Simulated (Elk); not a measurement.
Core levels through a slab: Na (110), 5 layers

The slab, cut from the bcc crystal, was relaxed on PAW files and then solved with all electrons (bulk row: 8×8×5 mesh):

```
Na
1.0
     3.63482    0.00000    0.00000
    -1.21161    3.42694    0.00000
     0.00000    0.00000   28.87130
Na
5
Direct
  0.00000 0.00000 0.29441
  0.50000 0.50000 0.39721
  0.00000 0.00000 0.50000
  0.50000 0.50000 0.60279
  0.00000 0.00000 0.70559
```

All numbers are PBE results (scalar-relativistic) from Elk 11.2.3 (with local patches), with a Γ-centred 8×8×1 k mesh, Fermi–Dirac smearing of 0.05 eV, R·Kmax = 7, lmax = 8, sphere radii Na 2.20 bohr, no spin polarisation. Methods: all-electron APW+lo with Dirac cores.

The cell is 1×1, so reconstructions are forbidden, and in slabs of four or five layers the relaxations can be far larger than at a real surface. Elk's basis wasn't converged run by run.

Kohn–Sham Na 1s levels count as depth below the Fermi level.

```
atom  height (Å)  level (eV)  sphere charge (e)
 Na1        0.00     1030.13                  ?
 Na2        2.97     1029.92             10.041
 Na3        5.94     1029.88             10.042
bulk           –     1029.88             10.042
```

Question: Give the missing entry: row "Na1", column "sphere charge (e)".

Answer: 10.038.

Question: What work function follows from the Coulomb potential in the vacuum?

Answer: 2.87 eV.

Question: With a whole 1s hole on the outer or on the middle atom of every cell, what is the shift of the outer atom?

Answer: +0.17 eV (total-energy difference; 1082.07 against 1081.90 eV), where the ground-state levels alone give +0.26 eV. The difference, -0.09 eV, is the final state's part, for a whole layer of holes. The hole is shared by both spins, which puts the absolute values above those of a spin-polarised hole, and the one-sided hole has no dipole correction.

Time and hardware: 4 timed runs behind this (inputs of 2 to 5 atoms) took 7.6 s to 6.3 min of wall time each, on 2 threads of Intel Xeon 6975P-C (Granite Rapids). Launch command: `OMP_NUM_THREADS=2 elk`. The hosts were shared with other jobs, which can slow a run.
